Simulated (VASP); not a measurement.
Input of a VASP 6.6.1 run:

INCAR

```
PREC = Accurate ; ENCUT = 400
EDIFF = 1E-7 ; ISMEAR = 0
SIGMA = 0.01 ; LREAL = False
LASPH = True ; NELM = 60
ALGO = Normal ; ISIF = 2
LWAVE = False ; LCHARG = False
GGA = MK ; LUSE_VDW = True
AGGAC = 0.0 ; PARAM1 = 0.1234
PARAM2 = 0.711357 ; ZAB_VDW = -1.8867
IBRION = 2 ; NSW = 120
EDIFFG = -0.03 ; ISYM = 0
```

File KPOINTS:

```
Automatic mesh
0
Gamma
  1 1 1
```

Contents of POSCAR:

```
CO
1.0
   11.4664208122      0.0000000000      0.0000000000
    0.0000000000     11.9664208122      0.0000000000
    0.0000000000      0.0000000000     12.4664208122
C O
1 1
Selective dynamics
Direct
    0.5219830803      0.5161969978      0.4612390426  F F F
    0.4780169197      0.4921597198      0.5387609574  T T T
```

Potentials or basis: VASP PAW PBE potentials, release 64 (C, O).

Launch:

```sh
$ cat potpaw_PBE.64/C/POTCAR potpaw_PBE.64/O/POTCAR > POTCAR
$ mpirun -np 1 vasp_gam > vasp.out
```

**Question.** What does it give for the gap between the frontier levels?

**Answer.** 6.93 eV.

**Question.** Estimate the energy gained by relaxing.

**Answer.** 6.0 meV/atom.

Final structure:
```
C O
1.0
    11.46642    0.00000    0.00000
     0.00000   11.96642    0.00000
     0.00000    0.00000   12.46642
C O
1 1
Direct
  0.52198 0.51620 0.46124
  0.47745 0.49186 0.53975
```

Caveat: the standard files for N, O and F lose accuracy on very short bonds.

Cost: the rev-vdW-DF2 relaxation behind this (2 atoms in its input) took 42 min (wall time) on one MPI rank of Intel Xeon 6975P-C (Granite Rapids). The host was shared with other jobs.
